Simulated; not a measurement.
**Two states of NiO**

```
Ni O
1.0
     4.22491    2.11246    2.11246
     2.11246    4.22491    2.11246
     2.11246    2.11246    4.22491
Ni O
2 2
Direct
  0.00000 0.00000 0.00000
  0.50000 0.50000 0.50000
  0.25000 0.25000 0.25000
  0.75000 0.75000 0.75000
```

The numbers come from plane-wave PAW DFT: r2SCAN, 500 eV, 7×7×7 Γ-centred k points, fermi-dirac occupations (width 0.0235 eV). Nothing was relaxed.

State A: Ni1 up, Ni2 down (collinear spin). State B: Ni1 up, Ni2 up (collinear spin).

Question: Which state is lower, and how do they differ?

Answer: State A is lower by 76.5 meV an atom at zero smearing.

```csv
state,free energy (meV/atom),largest moment in a small sphere (μB),net moment (μB/cell),gap on mesh (eV),pressure (GPa),largest force (eV/Å)
A,0.0,1.59,0.00,2.48,-8.8,0.00
B,76.5,1.67,4.00,0.91,-5.2,0.00
```

Origin: a known structure type with other elements, at an estimated volume, so it need not be a known compound. Caveats: gaps of Fe, Co and Ni magnets come out low on these datasets; an odd or shifted mesh can miss the band edges, so this level's true gap may be smaller.

Of two timed runs behind this (inputs of 4 atoms), the shorter needed 59 s of wall time and the longer 64 s, on one thread (processor not recorded). The program was a development build.
